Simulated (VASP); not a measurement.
Wanted: the native input for a VASP 6.6.1 run.

```yaml
Task: relaxation of cell and atoms
Functional: LDA
Potentials_or_basis: VASP PAW LDA potentials, release 64 (Ti_sv, N)
Cutoff: 600 eV
k_mesh: 10 × 10 × 10
Occupations: methfessel-paxton, width 0.2 eV
Spin: no spin polarisation
Further_INCAR_settings: ALGO = Normal; EDIFF = 1e-07; IBRION = 2; EDIFFG = -0.02; NSW = 60; ISIF = 3
```

The structure of TiN (a cell with a defect) lies in POSCAR:

```
TiN
1.0
    4.2400000000      0.0000000000      0.0000000000
    0.0000000000      4.2400000000      0.0000000000
    0.0000000000      0.0000000000      4.2400000000
Ti N
3 3
Direct
    0.0000000000      0.5000000000      0.5000000000
    0.5000000000      0.0000000000      0.5000000000
    0.5000000000      0.5000000000      0.0000000000
    0.5000000000      0.0000000000      0.0000000000
    0.0000000000      0.5000000000      0.0000000000
    0.0000000000      0.0000000000      0.5000000000
```

The cell was built by a generator and needn't be a form met in nature.

The input as run:

INCAR

```
SYSTEM = TiN
ALGO = Normal
EDIFF = 1E-7
EDIFFG = -0.02
ENCUT = 600
IBRION = 2
ISIF = 3
ISMEAR = 1
KPAR = 4
LASPH = .True.
LCHARG = .False.
LREAL = .False.
LWAVE = .False.
NELM = 100
NSW = 60
PREC = Accurate
SIGMA = 0.2
```

KPOINTS

```
k-points
0
Gamma
  10 10 10
  0 0 0
```

Potentials or basis: VASP PAW LDA potentials, release 64 (Ti_sv, N).

Command:

```bash
$ cat potpaw_LDA.64/Ti_sv/POTCAR potpaw_LDA.64/N/POTCAR > POTCAR
$ mpirun -np 4 vasp_std > vasp.out
```

It gave:

```json
{
  "Relaxed volume": "11.13 Å³/atom",
  "Relaxed cell": "a = 4.057 Å, b = 4.057 Å, c = 4.057 Å, α = 90.00°, β = 90.00°, γ = 90.00°",
  "Space group after relaxing (to 0.05 Å)": "Pm-3m (No. 221)",
  "Energy gained by relaxing": "131.5 meV/atom",
  "Ionic steps": "4",
  "Pressure after relaxing": "-0.2 GPa",
  "Band gap on the k mesh": "none (metal or under the smearing width)"
}
```

It took 5 min on 4 MPI ranks on Intel(R) Xeon(R) Platinum 8375C CPU @ 2.90GHz (Ice Lake), with other jobs on the host, peak memory 0.27 GiB a rank.
